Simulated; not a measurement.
**The I–V curve of a Re/LiH/Ir junction**

What current flows through Re/LiH/Ir, and is the curve linear and symmetric? The lower electrode is Re hcp(0001), the upper one Ir fcc(111); the barrier is LiH rock salt(111) (Li and Li faces). In the first transport cell, after relaxation, the nearest pair of electrode and barrier is Re–Li at 2.96 Å, at a slant, at the lower face and Ir–Li at 2.76 Å, at a slant, at the upper one. All share a net of side 2.77 Å, which strains the lower electrode by +0.0 %, the upper one by +1.2 % and the barrier by -2.3 %, against typed lattice constants near PBE's. The first steps treat the bulk electrodes alone.

Method: PBE DFT, plane waves, PAW files, in the first sound run; inputs show where later runs differ.

Most raw output is cut from this account.

## 1. The structure

Symmetry: P6_3/mmc, No. 194, hexagonal system. Conventional cell: a = 2.770 Å, b = 2.770 Å, c = 4.480 Å, α = 90.00°, β = 90.00°, γ = 120.00°. Re has 12 Re at 2.75 to 2.77 Å nearest.

## 2. Layer spacing of the electrode, 2 atoms, electrode Re hcp(0001)

The electrode is held to the junction's net and relaxed along the normal; its spacing is used for the ideal lead layers.

The input, input.yaml:

```yaml
crystal:
  lattice:
    - [2.77, 0.0, 0.0]
    - [-1.385, 2.3988903685, 0.0]
    - [0.0, 0.0, 4.48]
  atoms:
    - { symbol: Re, position: [0.0, 0.0, 0.0] }
    - { symbol: Re, position: [0.3333333333, 0.6666666667, 0.5] }
kpoints:
  mp_grid: { grid: [18, 18, 7] }
scf:
  occupations: { method: fermi_dirac, width: 0.1 }
  max_iter: 150
hamiltonian:
  xc: pbe
relax:
  f_tol: 0.01
  max_steps: 40
  cell: { fix: [a, b, angles] }
```

Started as:

```sh
$ dft run input.yaml --threads 4 --pin off --max-ram 16384MiB --backend cpu --events-out ev --progress --plain --runs-dir out
```

Run time: 4.4 s. Hardware: 4 threads of Arm Neoverse V1, shared host; peak memory 0.37 GiB.

The steps of the relaxation:

```
step  energy less that of the first step (eV)  largest force component (eV/Å)  pressure (GPa)  volume (Å³)
   1                                   0.0000                          0.0000            1.75        29.77
   2                                   0.0005                          0.0000            0.14        29.90
   3                                  -0.0001                          0.0000            1.17        29.82
  4*                                  -0.0002                          0.0000            1.17        29.82
```

Relaxation steps marked * repeat the geometry before them on a plane-wave basis chosen anew for their cell, so energy and pressure can jump there. Relaxation step 2 was tried and not accepted.

The run keeps the 24 symmetry operations that it works with, so distortions that break them were not tested.

```
conventional cell, symmetrised  before  after  change
                         a (Å)   2.770  2.770  +0.0 %
                         b (Å)   2.770  2.770  +0.0 %
                         c (Å)   4.480  4.487  +0.2 %
              volume (Å³/atom)   14.88  14.91  +0.2 %
```

The relaxed structure:

```
Re
1.0
     2.77000    0.00000    0.00000
    -1.38500    2.39889    0.00000
     0.00000    0.00000    4.48705
Re
2
Direct
  0.00000 0.00000 0.00000
  0.33333 0.66667 0.50000
```

This step gave:

| Item | Value |
| --- | --- |
| free energy | -21736.1808 eV |
| Fermi energy | 23.63 eV |
| pressure | 1.168 GPa |

The cell grew by 0.2 % in volume.

## 3. The strained electrode, 3 atoms, electrode Ir fcc(111)

System of this step: Ir. The structure is trigonal, space group R-3m (No. 166). The conventional cell has a = 2.770 Å, b = 2.770 Å, c = 6.646 Å, α = 90.00°, β = 90.00°, γ = 120.00°. Nearest to Ir lie 12 Ir at 2.73 to 2.77 Å.

input.yaml, the sections that differ from step 2:

```yaml
crystal:
  lattice:
    - [2.77, 0.0, 0.0]
    - [-1.385, 2.3988903685, 0.0]
    - [0.0, 0.0, 6.6456016517]
  atoms:
    - { symbol: Ir, position: [0.0, 0.0, 0.0] }
    - { symbol: Ir, position: [0.3333333333, 0.6666666667, 0.3333333333] }
    - { symbol: Ir, position: [0.6666666667, 0.3333333333, 0.6666666667] }
kpoints:
  mp_grid: { grid: [18, 18, 5] }
# scf, hamiltonian, relax: as in step 2
```

Elapsed: 11 s, on 4 threads; peak memory 0.46 GiB.

Step by step:

```
step  energy less that of the first step (eV)  largest force component (eV/Å)  pressure (GPa)  volume (Å³)
   1                                   0.0000                          0.0000           -4.63        44.16
   2                                   0.0020                          0.0000           -7.51        44.55
   3                                  -0.0009                          0.0000           -5.74        44.31
   4                                  -0.0009                          0.0000           -5.72        44.30
  5*                                  -0.0010                          0.0000           -5.72        44.30
```

Relaxation steps marked * repeat the geometry before them on a plane-wave basis chosen anew for their cell, so energy and pressure can jump there. Relaxation step 2 was tried and not accepted.

The run keeps the 36 symmetry operations that it works with, so distortions that break them were not tested.

```
conventional cell, symmetrised  before  after  change
                         a (Å)   2.770  2.770  +0.0 %
                         b (Å)   2.770  2.770  +0.0 %
                         c (Å)   6.646  6.667  +0.3 %
              volume (Å³/atom)   14.72  14.77  +0.3 %
```

The relaxed structure:

```
Ir
1.0
     2.77000    0.00000    0.00000
    -1.38500    2.39889    0.00000
     0.00000    0.00000    6.66708
Ir
3
Direct
  0.00000 0.00000 0.00000
  0.33333 0.66667 0.33333
  0.66667 0.33333 0.66667
```

Numbers from this step:

* free energy: -35805.9478 eV
* Fermi energy: 24.45 eV
* pressure: -5.718 GPa

The cell grew by 0.3 % in volume.

## 4. Relaxation

System of this step: Re/LiH/Ir. The cell holds 17 atoms: 4 Re, 5 Li, 4 H and 4 Ir. Its edges and angles: a = 2.770 Å, b = 2.770 Å, c = 43.348 Å, α = 90.0°, β = 90.0°, γ = 120.0°. Vacuum lies along c.

Tunnelling depends exponentially on distance, so the interfaces are relaxed first. A short slab in vacuum serves: only the barrier and the layers next to it are taken over, and later cells can add or drop layers in the barrier's middle. The dipole correction removes the field that unlike faces would set up across the vacuum.

The input, input.yaml:

```yaml
crystal:
  lattice:
    - [2.77, 0.0, 0.0]
    - [-1.385, 2.3988903685, 0.0]
    - [0.0, 0.0, 43.3477991297]
  atoms:
    - { symbol: Re, position: [0.0, 0.0, 0.1845537758] }
    - { symbol: Re, position: [0.33333333, 0.66666667, 0.236228833] }
    - { symbol: Re, position: [0.0, 0.0, 0.2879038902] }
    - { symbol: Re, position: [0.33333333, 0.66666667, 0.3395789474] }
    - { symbol: Li, position: [0.66666667, 0.33333333, 0.3937202374] }
    - { symbol: H, position: [0.0, 0.0, 0.4208566776] }
    - { symbol: Li, position: [0.33333333, 0.66666667, 0.4479931177] }
    - { symbol: H, position: [0.66666667, 0.33333333, 0.4751295579] }
    - { symbol: Li, position: [0.0, 0.0, 0.5022659981] }
    - { symbol: H, position: [0.33333333, 0.66666667, 0.5294024382] }
    - { symbol: Li, position: [0.66666667, 0.33333333, 0.5565388784] }
    - { symbol: H, position: [0.0, 0.0, 0.5836753186] }
    - { symbol: Li, position: [0.33333333, 0.66666667, 0.6108117587] }
    - { symbol: Ir, position: [0.66666667, 0.33333333, 0.6621373646] }
    - { symbol: Ir, position: [0.0, 0.0, 0.7132403178] }
    - { symbol: Ir, position: [0.33333333, 0.66666667, 0.764343271] }
    - { symbol: Ir, position: [0.66666667, 0.33333333, 0.8154462242] }
kpoints:
  mp_grid: { grid: [12, 12, 1] }
scf:
  occupations: { method: fermi_dirac, width: 0.1 }
  max_iter: 150
hamiltonian:
  xc: pbe
efield:
  axis: 3
  dipole_correction: true
relax:
  f_tol: 0.04
  max_steps: 60
output:
  forces: true
```

Wall time 67 s (4 threads); peak memory 1.1 GiB.

Step by step:

```
step  energy less that of the first step (eV)  largest force component (eV/Å)
   1                                   0.0000                          1.6454
   2                                   0.0943                          2.8252
   3                                  -0.2199                          0.3555
   4                                  -0.2263                          0.0692
   5                                  -0.2274                          0.0438
   6                                  -0.2281                          0.0139
```

Relaxation step 2 was tried and not accepted.

The run keeps the 6 symmetry operations that it works with, so distortions that break them were not tested.

The atoms that moved most (Å):

```
atom     dx     dy      dz  length
 Re1  0.000  0.000   0.088   0.088
 Li5  0.000  0.000   0.079   0.079
Ir17  0.000  0.000  -0.073   0.073
 Li7  0.000  0.000   0.065   0.065
 Re4  0.000  0.000  -0.060   0.060
 Re3  0.000  0.000   0.060   0.060
 H12  0.000  0.000  -0.058   0.058
 Re2  0.000  0.000  -0.053   0.053
```

This step gave:

| Quantity | Value |
| --- | --- |
| free energy | -92301.3995 eV |
| Fermi energy | 8.949 eV |
| work function, upper face | 5.460 eV |
| work function, lower face | 4.928 eV |
| dipole moment | -0.01953 e·Å |
| dipole field | -0.01227 V/Å |

The largest force component on a free atom ends at 0.014 eV/Å. The work functions of the outer faces are 4.93 and 5.46 eV.

[end of part 1 of 3]

[Logs are printed without paths, hosts, clocks, repeated set-up lines and the standing remarks that a program may print on its own settings, such as how far it seeks lower states.]

[Hosts, paths, dates, database ids (printed as entryN), source tags and the programs' standing remarks are cut or masked in the printed files.]
